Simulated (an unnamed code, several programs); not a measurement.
GePb₃Se₄, ordered on the rocksalt lattice (Pm-3m) with 8 atoms a cell, relaxed with r2SCAN in the unnamed code (plane waves, PAW): the symmetry is Pm-3m (No. 221, cubic); a = 6.070 Å in the conventional setting, 27.95 Å³ an atom. Around Ge lie 6 Se at 3.03 Å; around Se lie 6 Pb at 3.03 Å; around Pb lie 6 Se at 3.03 Å; around Se lie 2 Ge at 3.03 Å and 4 Pb at 3.03 Å. The cell was then scaled with its shape and fractional coordinates held. The structure was generated, not taken from experiment, and needn't be the ground state; spin polarisation is off.

```tsv
V (Å³/atom)	E (meV/atom)
26.276	17.64
27.114	4.20
27.953	0.00
29.630	15.07
```

(1) Pass a cubic E = c₀ + c₁u + c₂u² + c₃u³, with u = V − 27.743 Å³, through these points.

(2) Where is the minimum, and what bulk modulus follows?

(3) Predict the energy and the pressure at the withheld volume, 28.792 Å³.

Results:

(1) c₀ = 0.24, c₁ = -2.396, c₂ = 6.007, c₃ = -0.3033 (meV and Å³).

(2) dE/du = 0 at u = +0.203, so V₀ = 27.95 Å³. B = V₀ d²E/dV² = 27.95 × (2c₂ + 6c₃u) = 27.95 × 11.644 = 325 meV/Å³, and 1 meV/Å³ is 0.16022 GPa: 52 GPa. A third-order Birch-Murnaghan fit to all five points gives 27.94 Å³ and 52 GPa.

(3) With u = +1.049: E ≈ 3.99 meV and P = −dE/dV ≈ -1.47 GPa. The run gives 4.00 meV and, from its stress, -1.48 GPa.

Time and hardware: 5 of the runs behind this (r2SCAN single point; inputs of 8 atoms) took 13 to 15 s of wall time each (median 14 s), on 2 threads of Arm Neoverse V1. Launch command: `dft run input.yaml --threads 2 --pin off --max-ram 3686MiB --backend cpu --events-out ev --progress --plain --runs-dir out`. The hosts were shared, and the unnamed code was a development build.
